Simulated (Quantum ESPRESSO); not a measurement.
IrO2, 3 atoms in the cell. It takes space group C2/m (No. 12, monoclinic). The conventional cell has a = 5.100 Å, b = 3.126 Å, c = 3.596 Å, α = 90.00°, β = 90.04°, γ = 90.00°. Ir (site symmetry 2/m) has 6 O at 1.90 to 2.11 Å as nearest neighbours. O (site symmetry m) is surrounded by 3 Ir at 1.90 to 2.11 Å. The cell comes from a database or a generator and needn't be the stable form of this composition.

| Item | Value |
| --- | --- |
| Program | Quantum ESPRESSO 7.5 |
| Task | single point |
| Functional | PBEsol |
| Potentials or basis | GBRV 1.5 PBEsol |
| Cutoff | 612 eV |
| Density cutoff | 4898 eV |
| k mesh | 3 × 3 × 3 |
| Occupations | gaussian, width 0.05 eV |
| Spin | collinear spin, ferromagnetic start |
| Starting moments | [5.0, 0.0, 0.0] μB |
| Hubbard terms | Ir d U = 8 eV |
| Hubbard projectors | ortho-atomic |
| Double | 3 |
| Magnetic state asked for | free |
| Moments locked | none |
| Start of the occupations | crystal_field |
| Formal shell electrons | 1 d5 |
| Mixing beta | 0.3 |
| Iterations with occupations held | 12 |
| Nosym | yes |
| SCF threshold | 1.2e-07 Ry |
| Most SCF iterations | 120 |
| Mixing ndim | 12 |

Potentials or basis: GBRV 1.5 PBEsol.

Command:

```console
$ OMP_NUM_THREADS=1 pw.x -in pw.in > pw.out
$ OMP_NUM_THREADS=1 pp.x -in pp_density.in > pp_density.out
$ OMP_NUM_THREADS=1 pp.x -in pp_potential.in > pp_potential.out
$ OMP_NUM_THREADS=1 pp.x -in pp_spin.in > pp_spin.out
```

Hardware: 1 thread of Arm Neoverse V1 (shared host).

Problem. How long does it take, and how much memory?

Solution. Run time: 96 s on 1 thread of Arm Neoverse V1, on a shared host, peak memory 0.17 GiB. Counts: scf iterations 62, bands 24, k points 14, g dense 22305.
